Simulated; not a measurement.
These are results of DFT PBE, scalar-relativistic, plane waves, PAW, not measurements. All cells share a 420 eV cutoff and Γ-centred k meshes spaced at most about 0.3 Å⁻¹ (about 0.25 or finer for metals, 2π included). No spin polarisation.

Each guess is relaxed in cell and atoms at zero pressure, on a coarse mesh first where it starts far from rest and then on a converged one. The steps can't lower the symmetry of the start, but it can rise. Energies are static (0 K, no zero-point motion).

Two unrelaxed guesses for Cd3Ga2O:

A.

```
Cd Ga O
1.0
     4.11630    0.00000    0.00000
    -2.05815    3.56482    0.00000
     0.00000    0.00000    7.69367
Cd Ga O
3 2 1
Direct
  0.00000 0.00000 0.50000
  0.33333 0.66667 0.00000
  0.33333 0.66667 0.50000
  0.66667 0.33333 0.23545
  0.66667 0.33333 0.76455
  0.00000 0.00000 0.00000
```

B.

```
Cd Ga O
1.0
     4.18863    0.00000    0.00000
     0.00000    4.18863    0.00000
     0.00000    0.00000    7.49056
Cd Ga O
3 2 1
Direct
  0.50000 0.50000 0.50000
  0.50000 0.50000 0.19222
  0.50000 0.50000 0.80778
  0.00000 0.50000 0.50000
  0.50000 0.00000 0.50000
  0.00000 0.00000 0.50000
```

Problem. Which guess leads to the lower structure, and by how much?

Solution. A ends lower, by 190 meV/atom. A: P-6m2 at 18.8 Å³/atom → P-6m2 at 19.2 Å³/atom; B: P4/mmm at 21.9 Å³/atom → P4/mmm at 35.1 Å³/atom. Counting Cd or Ga atoms around O (for each partner element, those within 1.25 times its shortest distance or 1.15 times the sum of covalent radii, where it is the nearest in units of that sum or under 1.3; the shortest distance is added where it exceeds 1.18 times the sum of covalent radii), the end of A has O 5 from 2.8 Å and the end of B has O 4 from 2.5 Å. End of A. Conventional cell: a = 4.764 Å, c = 5.868 Å. Cd on its first site is surrounded by 3 Cd at 2.75 Å, 2 O at 2.93 Å and 6 Ga at 3.16 Å; Ga is surrounded by 1 Ga at 2.74 Å, 9 Cd at 3.07–3.16 Å, 3 O at 3.07 Å and 1 Ga at 3.13 Å; O has 3 Cd at 2.75 Å, 2 Cd at 2.93 Å and 6 Ga at 3.07 Å; 2 more sites not described. End of B. Conventional cell: a = 5.016 Å, c = 8.365 Å. Around Cd on a site of symmetry 4/mmm lie 4 Ga at 2.51 Å and 2 Cd at 2.78 Å; around Ga lie 2 Cd at 2.51 Å and 2 O at 2.51 Å; around O lie 4 Ga at 2.51 Å; 1 more site not described.

Ends held by symmetry can be saddle points. Neither end is the lowest form computed: that has space group P3m1 (No. 156) and lies 289 meV/atom below the better end. Even the lowest of the cells shown lies +0.08 eV/atom against the elements. Some structure types and database cells were kept out of the candidates from the start, so a known form may be missing.
